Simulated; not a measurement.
**How the conductance of W/SiC/W changes with thickness**

How fast does the current through W/SiC/W fall with each added layer? Both electrodes are W bcc(001); the barrier is SiC zinc blende(001) (C and C faces). In the first transport cell, after relaxation, the nearest pair of electrode and barrier is W–C at 2.39 Å, at a slant, at the lower face and W–C at 2.39 Å, at a slant, at the upper one. All share a net of side 3.134 Å, which strains the lower electrode by -1.1 % and the barrier by +1.2 %, against typed lattice constants near PBE's. The first steps treat the bulk electrodes alone.

Program: an electronic-structure code. Level of theory: PBE DFT, plane waves, PAW files, in the first sound run; inputs show where later runs differ. Results are calculated unless marked as measured.

## Step 1: Starting point

The structure is tetragonal, space group I4/mmm (No. 139). The conventional cell has a = 3.134 Å, b = 3.134 Å, c = 3.195 Å, α = 90.00°, β = 90.00°, γ = 90.00°. W has 8 W at 2.73 Å nearest.

## Step 2: The strained electrode

The electrode is held to the junction's net and relaxed along the normal; its spacing is used for the ideal lead layers.

File input.yaml:

```yaml
crystal:
  lattice:
    - [3.134, 0.0, 0.0]
    - [0.0, 3.134, 0.0]
    - [0.0, 0.0, 3.1952]
  atoms:
    - { symbol: W, position: [0.0, 0.0, 0.0] }
    - { symbol: W, position: [0.5, 0.5, 0.5] }
kpoints:
  mp_grid: { grid: [12, 12, 10] }
scf:
  occupations: { method: fermi_dirac, width: 0.1 }
  max_iter: 150
hamiltonian:
  xc: pbe
relax:
  f_tol: 0.01
  max_steps: 40
  cell: { fix: [a, b, angles] }
```

On the command line:

```console
$ dft run input.yaml --threads 4 --pin off --max-ram 12288MiB --backend cpu --events-out ev --progress --plain --runs-dir out
```

Numbers of over 12 decimals in the logs are rounded to 6 here.

Log:

```text
Engine: dft, aarch64-unknown-linux-gnu
Pseudopotentials: kind: paw
Pseudopotential: W, paw, valence charge 14, recommended cutoff 420 eV (normal), W.paw
Functional definition: PBE
  parameter kappa = 0.804
  parameter beta = 0.066725
  exchange = pbe_x(kappa = kappa, mu = beta*pi^2/3)
  correlation = pbe_c(beta = beta)
Crystal: 2 atoms, lattice volume = 31.383 Å³
Basis set: ecut = 420 eV, 619 PW (Γ), exchange–correlation on 48×48×48 points (8 copies of the dense FFT grid, shifted against one another)
Bands: 18, of which v1, the nominal top of the filled ones, is band 14 counted from 1 (13 counted from 0)
Symmetry: 32 space group operations
Space group: I4/mmm (ITA 139), of the structure as read, at distance tolerance 3.2e-5 Å
k-points: 168 of 1440
Non-local potential: W, projectors of the file, l = 0: 3, l = 1: 2, l = 2: 2, l = 3: 1
PAW form: soft (Blöchl's): semilocal exchange-correlation on the pseudo side does not see the compensation charge
PAW one-centre angular grid: W, 590 points (default); XC on 64 Gauss nodes
Initial density: superposition of atomic densities (neutral atoms: chi_scale 0, normalization atom), corrected by the library's trained network
Initial wavefunctions: pseudopotential atomic-orbital guess
Functional: x = pbe(κ = 0.804, μ = 0.219515), c = pbe(β = 0.066725)
SCF iter   1: F=—  HF=-20769.625887 eV  |F-HF|=—  |Δ(HF+E_count)|=         —  Δρ=1.84e-3  dr2=4.23e-4  ethr=1.77e-3  ⟨swp⟩=5.0  Hψ=12450  notcnv=0
preconditioner: auto → none  [metal: Δε(μ)=0.030 eV  Ē_g=5.693 eV  σ=0.100 eV  W_gap=0.08  n_scr=6 (ndim 8)  ℏωp=23.0 eV  f_vac=0.000  D(μ)=1.02/eV (n_scr^D=6)  sad-step TF]
SCF iter   2: F=—  HF=-20769.626608 eV  |F-HF|=—  |Δ(HF+E_count)|=   7.21e-4  Δρ=1.12e-3  dr2=1.70e-4  ethr=1.51e-6  ⟨swp⟩=2.4  Hψ=6712  notcnv=0
SCF iter   3: F=—  HF=-20769.626648 eV  |F-HF|=—  |Δ(HF+E_count)|=   4.03e-5  Δρ=2.84e-4  dr2=1.38e-5  ethr=6.09e-7  ⟨swp⟩=2.0  Hψ=5204  notcnv=0
SCF iter   4: F=—  HF=-20769.626634 eV  |F-HF|=—  |Δ(HF+E_count)|=   1.41e-5  Δρ=1.07e-4  dr2=1.54e-6  ethr=4.93e-8  ⟨swp⟩=3.0  Hψ=5482  notcnv=0
iter 5 did not close the SCF: its close was put off for the readings that it lacked (scf_convergence_deferred on its scf_iter line)
SCF iter   5: F=-20769.626633 eV  HF=-20769.626633 eV  |F-HF|=8.37e-10  |Δ(HF+E_count)|=   4.36e-7  Δρ=4.95e-6  dr2=4.32e-9  ethr=5.50e-9  ⟨swp⟩=2.1  Hψ=5075  notcnv=0
SCF iter   6: F=-20769.626633 eV  HF=-20769.626633 eV  |F-HF|=1.78e-10  |Δ(HF+E_count)|=  2.44e-10  Δρ=1.58e-6  dr2=2.78e-10  ethr=1.54e-11  ⟨swp⟩=1.5  Hψ=9740  notcnv=0
SCF 1 converged in 6 iterations: F = -20769.626633 eV  dr2 = 2.78e-10
  greatest PAW one-centre occupation: 1.000 electrons in one spin orbital (limit 2), on the W atom at site 1 (counted from 0), in its partial waves of l = 0
relax step   1: F+E_penalty+E_count = -20769.62663341 eV  Δ(F+E_penalty+E_count) = +0.000e0 eV  max|allowed force component| = 4.585e-30 eV/Å  Δτ_max = 0.0000 Å  P = +9.074 GPa  Ω = 31.383 Å³  fix = [a, b, alpha, beta, gamma]  reactions: a +11.232, b +11.232 GPa  (6 SCF iters, dr2 threshold 1.00e-7 eV, accepted)
Crystal: 2 atoms, lattice volume = 32.456 Å³
Basis set: ecut = 420 eV, 643 PW (Γ), exchange–correlation on 48×48×48 points (8 copies of the dense FFT grid, shifted against one another)
Initial density: handed on by an earlier stage of this run
Initial wavefunctions: those handed on with the density
iter 1 solved again at ethr=5.38e-6 eV; its pass at ethr=3.10e-3 eV (dr2=1.51e-3 eV) is discarded
SCF iter   1: F=—  HF=-20769.601580 eV  |F-HF|=—  |Δ(HF+E_count)|=         —  Δρ=3.66e-3  dr2=1.56e-3  ethr=5.38e-6  ⟨swp⟩=2.7  Hψ=19428  notcnv=0
preconditioner: auto → none  [metal: Δε(μ)=0.004 eV  Ē_g=5.483 eV  σ=0.100 eV  W_gap=0.01  n_scr=6 (ndim 8)  ℏωp=22.6 eV  f_vac=0.000  D(μ)=1.09/eV (n_scr^D=6)]
SCF iter   2: F=—  HF=-20769.601589 eV  |F-HF|=—  |Δ(HF+E_count)|=   8.65e-6  Δρ=1.77e-3  dr2=3.38e-4  ethr=5.38e-6  ⟨swp⟩=1.0  Hψ=3025  notcnv=0
SCF iter   3: F=—  HF=-20769.601642 eV  |F-HF|=—  |Δ(HF+E_count)|=   5.30e-5  Δρ=1.31e-4  dr2=2.05e-6  ethr=1.21e-6  ⟨swp⟩=1.0  Hψ=3025  notcnv=0
SCF iter   4: F=—  HF=-20769.601638 eV  |F-HF|=—  |Δ(HF+E_count)|=   3.71e-6  Δρ=1.41e-5  dr2=3.50e-8  ethr=7.33e-9  ⟨swp⟩=2.4  Hψ=5018  notcnv=0
iter 5 did not close the SCF: its close was put off for the readings that it lacked (scf_convergence_deferred on its scf_iter line)
SCF iter   5: F=-20769.601638 eV  HF=-20769.601638 eV  |F-HF|=9.28e-10  |Δ(HF+E_count)|=   7.04e-9  Δρ=4.81e-6  dr2=1.68e-9  ethr=1.25e-10  ⟨swp⟩=2.0  Hψ=4986  notcnv=0
SCF iter   6: F=-20769.601638 eV  HF=-20769.601638 eV  |F-HF|=7.28e-12  |Δ(HF+E_count)|=   1.01e-9  Δρ=6.24e-7  dr2=3.26e-11  ethr=6.01e-12  ⟨swp⟩=1.4  Hψ=7004  notcnv=0
SCF 2 converged in 6 iterations: F = -20769.601638 eV  dr2 = 3.26e-11
relax step   2: F+E_penalty+E_count = -20769.60163794 eV  Δ(F+E_penalty+E_count) = +2.500e-2 eV  max|allowed force component| = 6.271e-29 eV/Å  Δτ_max = 0.0000 Å  P = -1.274 GPa  Ω = 32.456 Å³  energy of the carried Pulay correction = -5.170e-4 eV  fix = [a, b, alpha, beta, gamma]  (6 SCF iters, dr2 threshold 2.00e-7 eV, rejected (line search))
Crystal: 2 atoms, lattice volume = 31.701 Å³
iter 1 solved again at ethr=2.54e-6 eV; its pass at ethr=3.10e-3 eV (dr2=7.10e-4 eV) is discarded
SCF iter   1: F=—  HF=-20769.630627 eV  |F-HF|=—  |Δ(HF+E_count)|=         —  Δρ=2.57e-3  dr2=7.34e-4  ethr=2.54e-6  ⟨swp⟩=2.7  Hψ=19356  notcnv=0
preconditioner: auto → none  [metal: Δε(μ)=0.018 eV  Ē_g=5.632 eV  σ=0.100 eV  W_gap=0.04  n_scr=6 (ndim 8)  ℏωp=22.8 eV  f_vac=0.000  D(μ)=1.05/eV (n_scr^D=6)]
SCF iter   2: F=—  HF=-20769.630633 eV  |F-HF|=—  |Δ(HF+E_count)|=   5.78e-6  Δρ=1.24e-3  dr2=1.59e-4  ethr=2.54e-6  ⟨swp⟩=1.0  Hψ=3025  notcnv=0
SCF iter   3: F=—  HF=-20769.630659 eV  |F-HF|=—  |Δ(HF+E_count)|=   2.59e-5  Δρ=8.81e-5  dr2=8.70e-7  ethr=5.70e-7  ⟨swp⟩=1.0  Hψ=3025  notcnv=0
SCF iter   4: F=—  HF=-20769.630652 eV  |F-HF|=—  |Δ(HF+E_count)|=   7.24e-6  Δρ=1.01e-5  dr2=1.43e-8  ethr=3.11e-9  ⟨swp⟩=2.2  Hψ=4888  notcnv=0
SCF iter   5: F=—  HF=-20769.630652 eV  |F-HF|=—  |Δ(HF+E_count)|=   1.23e-9  Δρ=3.43e-6  dr2=7.91e-10  ethr=5.09e-11  ⟨swp⟩=2.0  Hψ=5011  notcnv=0
SCF iter   6: F=-20769.630652 eV  HF=-20769.630652 eV  |F-HF|=1.09e-11  |Δ(HF+E_count)|=  5.17e-10  Δρ=4.12e-7  dr2=1.23e-11  ethr=1.00e-12  ⟨swp⟩=5.1  Hψ=14751  notcnv=0
SCF 3 converged in 6 iterations: F = -20769.630652 eV  dr2 = 1.23e-11
relax step   3: F+E_penalty+E_count = -20769.63065157 eV  Δ(F+E_penalty+E_count) = -4.018e-3 eV  max|allowed force component| = 3.303e-30 eV/Å  Δτ_max = 0.0000 Å  P = +5.789 GPa  Ω = 31.701 Å³  energy of the carried Pulay correction = -1.548e-4 eV  fix = [a, b, alpha, beta, gamma]  reactions: a +8.922, b +8.922 GPa  (6 SCF iters, accepted)
[...]
relax step   4: F+E_penalty+E_count = -20769.63071007 eV  Δ(F+E_penalty+E_count) = -5.850e-5 eV  max|allowed force component| = 1.578e-30 eV/Å  Δτ_max = 0.0000 Å  P = +6.080 GPa  Ω = 31.672 Å³  energy of the carried Pulay correction = -1.408e-4 eV  fix = [a, b, alpha, beta, gamma]  reactions: a +9.128, b +9.128 GPa  (7 SCF iters, dr2 threshold 2.00e-7 eV, accepted)
Initial wavefunctions: pseudopotential atomic-orbital guess (no wavefunctions were taken with the density)
iter 1 solved again at ethr=1.54e-8 eV; its pass at ethr=3.10e-3 eV (dr2=4.32e-6 eV) is discarded
SCF iter   1: F=—  HF=-20769.630851 eV  |F-HF|=—  |Δ(HF+E_count)|=         —  Δρ=3.19e-5  dr2=4.46e-8  ethr=1.54e-8  ⟨swp⟩=3.9  Hψ=22466  notcnv=0
SCF iter   2: F=—  HF=-20769.630846 eV  |F-HF|=—  |Δ(HF+E_count)|=   5.05e-6  Δρ=1.56e-5  dr2=9.84e-9  ethr=1.59e-10  ⟨swp⟩=2.7  Hψ=5365  notcnv=0
SCF iter   3: F=—  HF=-20769.630846 eV  |F-HF|=—  |Δ(HF+E_count)|=   6.60e-9  Δρ=1.03e-6  dr2=1.12e-10  ethr=3.51e-11  ⟨swp⟩=2.9  Hψ=5559  notcnv=0
iter 4 did not close the SCF: its close was put off for the readings that it lacked (scf_convergence_deferred on its scf_iter line)
SCF iter   4: F=-20769.630846 eV  HF=-20769.630846 eV  |F-HF|=3.64e-12  |Δ(HF+E_count)|=  2.55e-11  Δρ=2.40e-7  dr2=4.54e-12  ethr=1.00e-12  ⟨swp⟩=2.0  Hψ=4986  notcnv=0
iter 5 did not close the SCF: its close was put off for the readings that it lacked (scf_convergence_deferred on its scf_iter line)
SCF iter   5: F=-20769.630846 eV  HF=-20769.630846 eV  |F-HF|=1.09e-11  |Δ(HF+E_count)|=  1.82e-11  Δρ=3.29e-8  dr2=1.08e-13  ethr=1.00e-12  ⟨swp⟩=1.0  Hψ=3024  notcnv=0
iter 6 did not close the SCF: its close was put off for the readings that it lacked (scf_convergence_deferred on its scf_iter line)
SCF iter   6: F=-20769.630846 eV  HF=-20769.630846 eV  |F-HF|=1.46e-11  |Δ(HF+E_count)|=  1.09e-11  Δρ=3.88e-9  dr2=1.26e-15  ethr=1.00e-12  ⟨swp⟩=1.0  Hψ=3024  notcnv=0
iter 7 did not close the SCF: its close was put off for the readings that it lacked (scf_convergence_deferred on its scf_iter line)
SCF iter   7: F=-20769.630846 eV  HF=-20769.630846 eV  |F-HF|=3.64e-12  |Δ(HF+E_count)|=  7.28e-12  Δρ=3.57e-10  dr2=3.21e-17  ethr=1.00e-12  ⟨swp⟩=1.0  Hψ=3024  notcnv=0
SCF iter   8: F=-20769.630846 eV  HF=-20769.630846 eV  |F-HF|=3.64e-12  |Δ(HF+E_count)|=  3.64e-12  Δρ=5.82e-11  dr2=5.33e-19  ethr=1.00e-12  ⟨swp⟩=2.1  Hψ=7529  notcnv=0
SCF 5 converged in 8 iterations: F = -20769.630846 eV  dr2 = 5.33e-19
relax step   5: F+E_penalty+E_count = -20769.63084579 eV  Δ(F+E_penalty+E_count) = -1.357e-4 eV  max|allowed force component| = 2.169e-30 eV/Å  Δτ_max = 0.0000 Å  P = +6.079 GPa  Ω = 31.672 Å³  fix = [a, b, alpha, beta, gamma]  reactions: a +9.127, b +9.127 GPa  stress off target by 1.77e-2 GPa on what of the cell is left free  SCF on the basis re-selected at this cell (its energy is not comparable with the rows above)  (8 SCF iters)
basis re-selected at this cell: Δ(F+E_penalty+E_count) = -1.357e-4 eV, ΔP = -0.001 GPa vs the last step (what re-selecting the basis moved, of the pressure what is left beyond the Pulay correction that the steps carried, after the strain that the cell walked since its last selection, with what the two solves' SCF thresholds leave and, on support functions, any second-order correction that the steps lacked; it is no m [...]
SCF converged after 8 iterations
Free energy (F): -20769.630846 eV
Harris-Foulkes:  -20769.630846 eV  (|F-HF|=3.64e-12)
Internal energy: -20769.597194 eV  (E = F + TS)
E sigma→0 (E₀):  -20769.614020 eV
Entropy (-TS):   -0.033652 eV (-16.826 meV/atom)
Fermi energy:    22.630764 eV
--- Per-component energies (eV) ---
  E_band       = -161.993176
  E_kinetic    = 900.942292
  E_local      = -1195.807823  (includes V_loc(G=0)·N_el)
  E_nonlocal   = 0.717857
  E_hartree    = 430.112177
  E_xc         = -534.321684
  E_vxc        = -478.162703  (∫ρ·V_xc dr)
  E_paw        = -17124.945382  (= ΣΔE_a)
  E_vpaw       = -249.907029  (= ΣTr[D̂ρ^β])
  E_aug_tail   = -0.000125  (compensation charges beyond the density's cutoff)
  E_ewald      = -3246.294506
  E_smearing   = -0.033652  (= −TS)
  E_closure    = 0.000000  (closes the sum)
  Σ components = -20769.630846   (vs F -20769.630846, Δ=0.00e0)
--- Forces (eV/Å), atoms counted from 1 ---
  atom   1  W      0.00000000     0.00000000     0.00000000
  atom   2  W      0.00000000    -0.00000000    -0.00000000
  max |Σ_I F_I| component: 5.13e-30 eV/Å
--- Stress (GPa, compression-positive) ---
        9.126830      -0.000000       0.000000
        0.000000       9.126830       0.000000
        0.000000       0.000000      -0.017723
  P = ⅓ Tr σ = 6.0786 GPa (60.786 kbar)
--- Relaxed structure (4 steps of the walk, 3 accepted, 1 SCFs on fresh bases) ---
  F+E_penalty+E_count = -20769.63084579 eV   max|allowed force component| = 2.169e-30 eV/Å   (the final SCF, on the basis selected at the relaxed cell)
  cell:  # Å, volume = 31.6718 Å³
    - [3.134, 0, 0.0]
    - [0, 3.134, 0.0]
    - [0.0, 0.0, 3.224595]
  atoms:
    - { symbol: W, position: [0.0, 0.0, 0.0] }
    - { symbol: W, position: [0.5, 0.5, 0.5] }
```

The job ended after 5.2 s (4 threads of Arm Neoverse V2, shared host; peak memory 0.38 GiB; 18 s of CPU time).

The steps of the relaxation:

```
step  energy less that of the first step (eV)  largest force component (eV/Å)  pressure (GPa)  volume (Å³)
   1                                   0.0000                          0.0000            9.07        31.38
   2                                   0.0250                          0.0000           -1.27        32.46
   3                                  -0.0040                          0.0000            5.79        31.70
   4                                  -0.0041                          0.0000            6.08        31.67
  5*                                  -0.0042                          0.0000            6.08        31.67
```

Relaxation steps marked * repeat the geometry before them on a plane-wave basis chosen anew for their cell, so energy and pressure can jump there. Relaxation step 2 was tried and not accepted.

Forces are held to the 32 operations that the run works with; a distortion that breaks them can't arise in this run.

```
conventional cell, symmetrised  before  after  change
                         a (Å)   3.134  3.134  +0.0 %
                         b (Å)   3.134  3.134  +0.0 %
                         c (Å)   3.195  3.225  +0.9 %
              volume (Å³/atom)   15.69  15.84  +0.9 %
```

The relaxed structure:

```
W
1.0
     3.13400    0.00000    0.00000
     0.00000    3.13400    0.00000
     0.00000    0.00000    3.22459
W
2
Direct
  0.00000 0.00000 0.00000
  0.50000 0.50000 0.50000
```

Numbers from this step:

| Item | Value |
| --- | --- |
| free energy | -20769.6308 eV |
| Fermi energy | 22.63 eV |
| pressure | 6.079 GPa |

[end of part 1 of 7]

[Logs are printed without paths, hosts, clocks, repeated set-up lines and the standing remarks that a program may print on its own settings, such as how far it seeks lower states.]

[Hosts, paths, dates, database ids (printed as entryN), source tags and the programs' standing remarks are cut or masked in the printed files.]
